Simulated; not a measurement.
The elements of this relaxed trial crystal are hidden behind letters.

```
lattice vectors (Å)
   0.0000    3.0495    3.0495
   3.0495    0.0000    3.0495
   3.0495    3.0495    0.0000
fractional positions
X 0.0000 0.0000 0.0000
Z 0.7500 0.7500 0.7500
```

The calculation used DFT PBE, scalar-relativistic, plane waves, PAW. Plane waves to 420 eV, a 10×10×10 mesh through Γ for the 2-atom cell and 0.01 eV Gaussian smearing; no spin polarisation.

- Space group: F-43m (No. 216)
- Conventional cell: a = 6.099 Å
- Volume per atom: 28.36 Å³
- Density: 3.07 g/cm³
- Formation energy: +0.033 eV/atom
- Gap on the 10×10×10 mesh of the 2-atom cell: 0.14 eV

Energies are uncorrected and count from the elements' standard states at the same level.

Question: X is a p-block element of period 4 and Z is a p-block element of period 3. Which elements are they?

Answer: X = Ge, Z = S, so the formula is GeS, here in the zinc blende type. Density times volume gives a mean mass of 3.07 × 28.36/1.6605 = 52.4 u per atom, and this set has 52.3 u. Among the elements that the hints allow, noble gases aside, only these give it. Ge is surrounded by 4 S at 2.64 Å; around S lie 4 Ge at 2.64 Å.

Kohn–Sham gaps at this level usually fall short of measured ones. A structure relaxed within its symmetry needn't be a true minimum.

Wall-clock times with 2 atoms in the input, where recorded: PBE single point, 1.3 s; PBE cell relaxation (2 runs), 10 to 12 s each. They ran on one thread of Arm Neoverse V1. Launch command: `dft run input.yaml --threads 1 --pin off --max-ram 2048MiB --backend cpu --events-out ev --progress --plain --runs-dir out`. Each time covers all that its run computed. The hosts were shared, and the program was a development build.
